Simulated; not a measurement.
Method: DFT PBE, scalar-relativistic, plane waves, PAW. Cutoff 420 eV, Γ-centred 6×6×8 mesh (8-atom cell), Gaussian smearing of 0.02 eV, no spin polarisation.

Formation energies are uncorrected and count from the elements' standard states at the same level.

**Question.** Give a relaxed trial structure of a tetragonal semiconductor that holds Ga and 1 more element, with a gap near 1.7 eV, a formation energy near −0.40 eV/atom and about 12 Å³ per atom, in a cell of 8 atoms. Its symmetry should be P4_2/mnm (No. 136).

**Answer.** GaN, space group P4_2/mnm (No. 136). Ga is surrounded by 4 N at 1.94–2.00 Å; N is surrounded by 4 Ga at 1.94–2.00 Å.

```yaml
crystal:
  lattice:
    - [5.53494, 0.00000, 0.00000]
    - [0.00000, 5.53494, 0.00000]
    - [0.00000, 0.00000, 3.21414]
  atoms:
    - { symbol: Ga, position: [0.67940, 0.67940, 0.00000] }
    - { symbol: Ga, position: [0.17940, 0.82060, 0.50000] }
    - { symbol: Ga, position: [0.82060, 0.17940, 0.50000] }
    - { symbol: Ga, position: [0.32060, 0.32060, 0.00000] }
    - { symbol: N, position: [0.81780, 0.81780, 0.50000] }
    - { symbol: N, position: [0.18220, 0.18220, 0.50000] }
    - { symbol: N, position: [0.68220, 0.31780, 0.00000] }
    - { symbol: N, position: [0.31780, 0.68220, 0.00000] }
```

* Volume per atom: 12.31 Å³
* Density: 5.65 g/cm³
* Energy over the elements: −0.396 eV/atom
* Gap on the 6×6×8 mesh of the 8-atom cell: 1.74 eV

The structure comes from a generated guess, relaxed at this level; another structure or a mixture of phases may lie lower. The answer needn't be unique; the calculation gave this one.

Kohn–Sham gaps at this level usually fall short of measured ones. A later test with randomly moved atoms came back to the same energy, though modes that don't fit the test's cell weren't probed.

Wall time of the runs with 8 atoms in the input, where recorded: PBE single point, 1.7 s; PBE cell relaxation, 7.7 s. They ran on 4 threads of Arm Neoverse V1. Launch command: `dft run input.yaml --threads 4 --pin off --max-ram 8192MiB --backend cpu --events-out ev --progress --plain --runs-dir out`. Each time covers all that its run computed. The hosts were shared with other jobs. The program was a development build.
